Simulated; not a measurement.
Single sheet of BP (a trial structure of the honeycomb type):

```yaml
crystal:
  lattice:
    - [3.20582, 0.00000, 0.00000]
    - [-1.60291, 2.77632, 0.00000]
    - [0.00000, 0.00000, 28.00000]
  periodic: [true, true, false]
  atoms:
    - { symbol: B, position: [0.33333, 0.66667, 0.50000] }
    - { symbol: P, position: [0.66667, 0.33333, 0.50000] }
```

All numbers below come from an electronic-structure code, DFT PBE+D3(BJ), scalar-relativistic, plane waves, PAW. Plane waves to 420 eV, a k mesh through Γ of 12×12×1 on the computed 4-atom cell and Gaussian smearing (0.02 eV); no spin polarisation. No periodic images along c.

Two copies are stacked at this cell; shifts count in fractions of a and b, turns are about the origin, and heights relax. Binding counts from two free sheets, negative where bound; one atom of each layer keeps its place in the plane.

(1) What binding, spacing and gap does each stacking have?

Gaps are read on the k points sampled, so a band crossing between them can be missed.

Results:

(1)
| stacking | binding (meV/Å²) | centre to centre (Å) | between outer atoms (Å) | gap (mesh and path) |
| --- | --- | --- | --- | --- |
| Upper layer shifted by (0, 0) | -12.5 | 4.03 | 4.02 | 0.27 eV |
| Upper layer shifted by (0.333, 0.667) | -19.3 | 3.54 | 3.53 | 0.74 eV |
| Upper layer shifted by (0.667, 0.333) | -19.3 | 3.54 | 3.53 | 0.74 eV |
| Upper layer shifted by (0.5, 0) | -17.9 | 3.65 | 3.64 | 0.78 eV |
| Upper layer turned by 180 degrees and shifted by (0, 0) | -14.0 | 3.90 | 3.90 | 0.87 eV |
| Upper layer turned by 180 degrees and shifted by (0.333, 0.667) | -15.6 | 3.78 | 3.77 | 0.38 eV |
| Upper layer turned by 180 degrees and shifted by (0.667, 0.333) | -20.0 | 3.53 | 3.53 | 0.38 eV |
| Upper layer turned by 180 degrees and shifted by (0.5, 0) | -16.9 | 3.69 | 3.69 | 0.30 eV |

Wall-clock times, where recorded: PBE+D3(BJ) cell relaxation (2 atoms), 6.7 s; PBE+D3(BJ) relaxation (8 runs, 4 atoms), 9.3 to 23 s each. They ran on one thread of AMD EPYC 9R45 (Zen 5). Launch command: `dft run input.yaml --threads 1 --pin off --max-ram 2560MiB --backend cpu --events-out ev --progress --plain --runs-dir out`. The times give a sense of scale, and aren't a controlled comparison. The hosts were shared, and the program was a development build.
